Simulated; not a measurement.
Theory: DFT PBE, scalar-relativistic, plane waves, PAW. Settings: cutoff 420 eV, Γ-centred meshes spaced at most about 0.3 Å⁻¹, and about 0.25 Å⁻¹ or finer for metals (2π included), Gaussian smearing. No spin polarisation in the final relaxations.

All energies are static (0 K, no zero-point motion).

Two relaxed structures of Si₃Ge₂Pt:

A.

```cif
data_structure
_symmetry_space_group_name_H-M 'P6_3/mmc'
_symmetry_Int_Tables_number 194
_cell_length_a 3.6105
_cell_length_b 3.6105
_cell_length_c 18.5288
_cell_angle_alpha 90.000
_cell_angle_beta 90.000
_cell_angle_gamma 120.000
_cell_volume 209.17
loop_
_atom_site_label
_atom_site_type_symbol
_atom_site_symmetry_multiplicity
_atom_site_Wyckoff_symbol
_atom_site_fract_x
_atom_site_fract_y
_atom_site_fract_z
_atom_site_occupancy
Si1 Si 4 f 0.33333 0.66667 0.17542 1
Si2 Si 2 a 0.00000 0.00000 0.00000 1
Ge1 Ge 4 f 0.33333 0.66667 0.58140 1
Pt1 Pt 2 b 0.00000 0.00000 0.25000 1
```

B.

```cif
data_structure
_symmetry_space_group_name_H-M 'P4/mmm'
_symmetry_Int_Tables_number 123
_cell_length_a 3.5741
_cell_length_b 3.5741
_cell_length_c 9.7240
_cell_angle_alpha 90.000
_cell_angle_beta 90.000
_cell_angle_gamma 90.000
_cell_volume 124.22
loop_
_atom_site_label
_atom_site_type_symbol
_atom_site_symmetry_multiplicity
_atom_site_Wyckoff_symbol
_atom_site_fract_x
_atom_site_fract_y
_atom_site_fract_z
_atom_site_occupancy
Si1 Si 1 a 0.00000 0.00000 0.00000 1
Si2 Si 2 h 0.50000 0.50000 0.75378 1
Ge1 Ge 1 b 0.00000 0.00000 0.50000 1
Ge2 Ge 1 d 0.50000 0.50000 0.50000 1
Pt1 Pt 1 c 0.50000 0.50000 0.00000 1
```

Task: Which is lower in energy, and by how much?

Result: A is lower, by 0.46 eV/atom. A has space group P6_3/mmc (No. 194), 17.4 Å³/atom and no gap on its mesh; B has space group P4/mmm (No. 123), 20.7 Å³/atom and no gap. B holds Ge–Ge nets (shortest 2.53 Å); in A the shortest Ge–Ge distance is 3.61 Å. The denser one is the lower, and pressure would at first widen the difference. Even the lower one lies +0.08 eV/atom against the reference forms of the elements (uncorrected), so neither is stable at this level. In A, around Si on a site of symmetry 3m lie 3 Pt at 2.50 Å, 3 Ge at 2.72 Å and 1 Si at 2.76 Å; Ge is surrounded by 6 Si at 2.57–2.72 Å; Pt is surrounded by 6 Si at 2.50 Å; 1 more site not described. In B, Si on a site of symmetry 4/mmm has 4 Pt at 2.53 Å; around Ge on its first site lie 4 Ge at 2.53 Å; Pt is surrounded by 6 Si at 2.39–2.53 Å; 2 more sites not described. Both come from invented guesses.

These runs have no spin–orbit coupling, which can matter for Pt. With atoms moved at random, P6_3/mmc came back. Other cells relaxed within their symmetry can be saddle points.

Run times: of two of the runs behind this (PBE cell relaxation; inputs of 6 to 12 atoms), the shorter took 37 s of wall time and the longer 72 s, on one thread of Intel Xeon 6975P-C (Granite Rapids). Launch command: `dft run input.yaml --threads 1 --pin off --max-ram 2560MiB --backend cpu --events-out ev --progress --plain --runs-dir out`. The hosts were shared, so the times are rough. The program was a development build.
